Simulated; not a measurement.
The calculation used DFT PBE, scalar-relativistic, plane waves, PAW. Settings: cutoff 420 eV, Γ-centred meshes spaced at most about 0.3 Å⁻¹, and about 0.25 Å⁻¹ or finer for metals (2π included), Gaussian smearing. No spin polarisation.

The zero of energy is the elements' standard structures at the same level; no fitted shifts are applied.

These are static total energies at zero pressure.

Other known phases may be missing.

Task: Which compounds of Be and Ga are stable? The compositions tried were Be3Ga, Be3Ga2, BeGa, BeGa2.

Result: Not one of these. All lie above the elements, the nearest, BeGa2, by 0.184 eV/atom.
